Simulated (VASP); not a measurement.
Crystal: InGaAs2.

```
CELL_PARAMETERS angstrom
0.00000 -2.96433 -2.96433
-2.96433 0.00000 -2.96433
2.96433 2.96433 -5.92865
ATOMIC_POSITIONS crystal
In 0.50000 0.50000 0.50000
Ga 0.00000 0.00000 0.00000
As 0.87500 0.87500 0.37500
As 0.37500 0.37500 0.87500
```

The cell comes from a database or a generator and needn't be the stable form of this composition.

```yaml
Program: VASP 6.6.1
Task: relaxation of cell and atoms
Functional: PBEsol
Potentials_or_basis: VASP PAW PBE potentials, release 64 (In_d, Ga_d, As)
Cutoff: 600 eV
k_mesh: 3 × 3 × 3
Occupations: gaussian, width 0.02 eV
Spin: no spin polarisation
```

At the start: pressure 0.3 GPa; volume 26.05 Å³/atom.

Problem. How do energy, volume and symmetry change on relaxing?

Solution. Over 14 steps the energy falls by 35.3 meV/atom and the volume is 25.82 Å³/atom (-0.9 %); space group R3m (No. 160, to 0.05 Å).

The path:
```tsv
step	energy change (eV)	largest force (eV/Å)	pressure (GPa)	volume (Å³)
1	0.0000	1.1530	0.30	104.19
2	-0.0993	0.6635	-0.48	104.91
3	-0.1170	0.4254	-0.83	105.36
4	-0.1361	0.1965	0.05	103.26
5	-0.1361	0.2052	-0.03	103.33
6	-0.1398	0.0719	0.10	103.08
7	-0.1408	0.0351	0.19	102.86
8	-0.1412	0.0494	-0.09	103.39
9	-0.1413	0.0454	0.00	103.22
10	-0.1413	0.0402	-0.02	103.24
11	-0.1413	0.0424	0.00	103.23
12	-0.1414	0.0066	-0.07	103.28
13	-0.1414	0.0147	-0.05	103.28
14	-0.1414	0.0084	-0.04	103.28
```

Final structure:
```xyz
4
Lattice="0.0000 -2.9952 -2.9952 -2.9952 0.0000 -2.9952 2.8390 2.8390 -5.8342" Properties=species:S:1:pos:R:3 pbc="T T T"
In   -0.0827   -0.0827   -5.9077
Ga    2.8202    2.8202   -5.8154
As   -1.6052   -1.6052   -7.3803
As    1.4335    1.4335   -7.4238
```

Caveat: the k mesh is coarse (spacing up to 0.59 Å⁻¹), so the values aren't converged; the PAW data sets were made with another functional, which shifts forces and pressure a little.

Timing: the PBEsol cell relaxation behind this (4 atoms in its input) took 2.9 min on one MPI rank of Intel Xeon Platinum 8488C (Sapphire Rapids). Command: `mpirun -np 1 vasp_std > vasp.out`. The host was shared with other jobs, which can slow a run.
